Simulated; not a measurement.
Input and command of a plane-wave DFT calculation:

```yaml
crystal:
  lattice:
    - [1.7942693916, -3.1077657487, 0.0]
    - [-5.3828081747, -3.1077657487, 0.0]
    - [0.0, 0.0, -9.0528693904]
  atoms:
    - { symbol: Ca, position: [0.5, 0.5, 1.0] }
    - { symbol: Ca, position: [1.0, 0.0, 0.0] }
    - { symbol: Ca, position: [0.5, 0.5, 0.5] }
    - { symbol: Ca, position: [1.0, 1.0, 0.5] }
    - { symbol: Si, position: [0.5, 0.8333333333, 0.75] }
    - { symbol: Si, position: [0.0, 0.3333333333, 0.75] }
    - { symbol: Si, position: [0.0, 0.6666666667, 0.25] }
    - { symbol: Si, position: [0.5, 0.1666666667, 0.25] }
basis:
  ecutwfc: 420
kpoints:
  mp_grid: { grid: [6, 4, 4] }
hamiltonian:
  xc: pbe
scf:
  occupations: { method: gaussian, width: 0.1 }
output:
  forces: true
  stress: true
  eigenvalues: true
```

```bash
dft run input.yaml --threads 1 --pin off --max-ram 2560MiB --backend cpu --events-out ev --progress --plain --runs-dir out
```

Processor: Intel(R) Xeon(R) Platinum 8259CL CPU @ 2.50GHz (Skylake/Cascade Lake), 1 thread, on a host shared with other jobs.

Problem. Estimate time, memory and problem size.

Solution. About 16 s on 1 thread of Intel(R) Xeon(R) Platinum 8259CL CPU @ 2.50GHz (Skylake/Cascade Lake), on a shared host, peak memory 0.55 GiB. It solves 36 bands at 36 k points (the mesh reduced by the symmetry that the task leaves, which can be less than the crystal's) with about 3921 plane waves, in 6 SCF iterations.
